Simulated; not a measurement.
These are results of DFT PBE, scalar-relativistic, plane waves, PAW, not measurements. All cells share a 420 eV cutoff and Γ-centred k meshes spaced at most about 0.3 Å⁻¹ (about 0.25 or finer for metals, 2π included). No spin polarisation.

Each guess is relaxed in cell and atoms at zero pressure, on a coarse mesh first where it starts far from rest and then on a converged one. The steps can't lower the symmetry of the start, but it can rise. Energies are static (0 K, no zero-point motion).

Two unrelaxed guesses for TiGe8Mo3:

A.

Space group Pmmm (No. 47). a = 3.560 Å, b = 7.120 Å, c = 8.778 Å, α = 90.00°, β = 90.00°, γ = 90.00°
```json
{"atom": "Ti", "site": "1h", "symmetry": "mmm", "x": "0.5000", "y": "0.5000", "z": "0.5000"}
{"atom": "Ge", "site": "4u", "symmetry": "m..", "x": "0.0000", "y": "0.7500", "z": "0.6617"}
{"atom": "Ge", "site": "2s", "symmetry": "mm2", "x": "0.5000", "y": "0.0000", "z": "0.1617"}
{"atom": "Ge", "site": "2t", "symmetry": "mm2", "x": "0.5000", "y": "0.5000", "z": "0.1617"}
{"atom": "Mo", "site": "2m", "symmetry": "m2m", "x": "0.0000", "y": "0.7500", "z": "0.0000"}
{"atom": "Mo", "site": "1d", "symmetry": "mmm", "x": "0.5000", "y": "0.0000", "z": "0.5000"}
```

B.

Space group C222 (No. 21). a = 9.090 Å, b = 9.239 Å, c = 5.299 Å, α = 90.00°, β = 90.00°, γ = 90.00°
| atom | site | symmetry | x | y | z |
| --- | --- | --- | --- | --- | --- |
| Ti | 2d | 222 | 0.0000 | 0.0000 | 0.5000 |
| Ge | 4e | 2.. | 0.8326 | 0.0000 | 0.0000 |
| Ge | 4f | 2.. | 0.3326 | 0.0000 | 0.5000 |
| Ge | 8l | 1 | 0.4174 | 0.7500 | 0.2500 |
| Mo | 2b | 222 | 0.5000 | 0.0000 | 0.0000 |
| Mo | 4k | ..2 | 0.2500 | 0.2500 | 0.2500 |

**Question.** Do they relax into the same structure? If not, which is lower?

**Answer.** No. A ends lower, by 49 meV/atom. A: Pmmm at 18.5 Å³/atom → Pmmm at 15.6 Å³/atom; B: C222 at 18.5 Å³/atom → C222 at 15.7 Å³/atom. Counting Ge atoms around Mo and Ti (those within 1.25 times the shortest such distance or 1.15 times the sum of covalent radii), the end of A and the end of B both have Ti 10, Mo 10. The end of B holds Ge–Ge chains (shortest 2.59 Å); in the end of A the shortest Ge–Ge distance is 2.68 Å, near bonding range too. End of A. Conventional cell: a = 3.335 Å, b = 6.696 Å, c = 8.367 Å. Around Ti lie 10 Ge at 2.74–2.84 Å, 2 Ti at 3.34 Å and 2 Mo at 3.35 Å; Ge on a site of symmetry m has 3 Mo at 2.72–2.82 Å, 5 Ge at 2.72–2.80 Å, 2 Ti at 2.74 Å and 4 Ge at 3.32–3.38 Å; Mo on a site of symmetry m2m has 10 Ge at 2.72–2.82 Å and 4 Mo at 3.32–3.38 Å; 3 more sites not described. End of B. Conventional cell: a = 8.720 Å, b = 8.808 Å, c = 4.904 Å. Ti has 4 Ge at 2.63 Å, 6 Ge at 2.82–2.96 Å and 4 Mo at 3.30 Å; Ge on a site of symmetry 2 is surrounded by 2 Ge at 2.59 Å, 2 Mo at 2.68 Å, 3 Ge at 2.80–2.90 Å, 2 Ti at 2.82 Å, 1 Mo at 2.96 Å and 4 Ge at 3.31–3.35 Å; Mo on a site of symmetry 222 is surrounded by 4 Ge at 2.63 Å, 6 Ge at 2.83–2.96 Å and 4 Mo at 3.36 Å; 3 more sites not described.

Shaken at random and relaxed again, the end of A came back. Shaken at random and relaxed again, the end of B came back.
